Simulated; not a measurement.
## Polymorphs of Sc3S

The calculation used DFT PBE, scalar-relativistic, plane waves, PAW. All cells share a 420 eV cutoff and Γ-centred k meshes spaced at most about 0.3 Å⁻¹ (about 0.25 or finer for metals, 2π included). No spin polarisation.

Energies over the elements count from the elements' standard structures at the same level, with no fitted energy shifts.

All energies are static (0 K, no zero-point motion). The comparison covers the computed candidates alone. In P-3m1, I4/mmm an odd number of electrons in the primitive cell allows no gap without spin; a larger cell or a magnetic state could open one. A magnetic state wasn't ruled out in cells without spin, among them P-3m1, I4/mmm. The reference form of S is held partly by dispersion forces, which this level lacks.

Invented guesses were relaxed alike, and ends that match in structure were merged. ΔE counts from the first row. Coordination counts Sc atoms around S (those within 1.25 times the shortest such distance or 1.15 times the sum of covalent radii; a plus sign parts nearer from farther groups). The ends were matched against large subsets of the Crystallography Open Database and the Materials Project, so a missing match doesn't prove that a structure is unreported.

| # | reached from | type and space group | atoms | Å³/atom | coordination | ΔE (meV/atom) | gap on mesh (eV) | in databases |
| --- | --- | --- | --- | --- | --- | --- | --- | --- |
| 1 | close-packed metal layers stacked ABC | P-3m1 (No. 164) | 4 | 22.0 | S 6 | 0 | 0.00 | no match |
| 2 | TiAl3 (D0_22) type (I4/mmm) | I4/mmm (No. 139) | 4 | 20.1 | S 4+8 | 511 | 0.00 | no match |
| 3 | Ni3Sn (D0_19) type (P6_3/mmc) | P6_3/mmc (No. 194) | 8 | 19.1 | S 12 | 570 | 0.00 | no match |

The lowest: Space group P-3m1 (No. 164), trigonal, a = 3.485 Å, c = 8.381 Å. Sc on a site of symmetry 3m has 3 S at 2.54 Å and 12 Sc at 3.33–3.68 Å; Sc on a site of symmetry -3m has 12 Sc at 3.33–3.49 Å; S is surrounded by 6 Sc at 2.54 Å. Its energy over the elements is −0.89 eV/atom. A negative formation energy is needed for stability but isn't enough: competing phases decide. An observed structure of this formula, if there is one, may be missing.

```
Sc S
1.0
     3.48518    0.00000    0.00000
    -1.74259    3.01825    0.00000
     0.00000    0.00000    8.38116
Sc S
3 1
Direct
  0.33333 0.66667 0.81598
  0.66667 0.33333 0.18402
  0.00000 0.00000 0.50000
  0.00000 0.00000 0.00000
```

The second: Space group I4/mmm (No. 139), tetragonal, a = 4.050 Å, c = 9.810 Å. Sc on a site of symmetry 4/mmm is surrounded by 4 S at 2.86 Å and 8 Sc at 3.18 Å; Sc on a site of symmetry -4m2 has 4 Sc at 2.86 Å, 4 S at 3.18 Å and 4 Sc at 3.18 Å; S is surrounded by 4 Sc at 2.86 Å and 8 Sc at 3.18 Å. Counting Sc atoms around S, the first has S 6 and the second has S 4+8. Cells relaxed within their symmetry can be saddle points. Some candidate types were left out of the draw beforehand, so a known form may be missing.
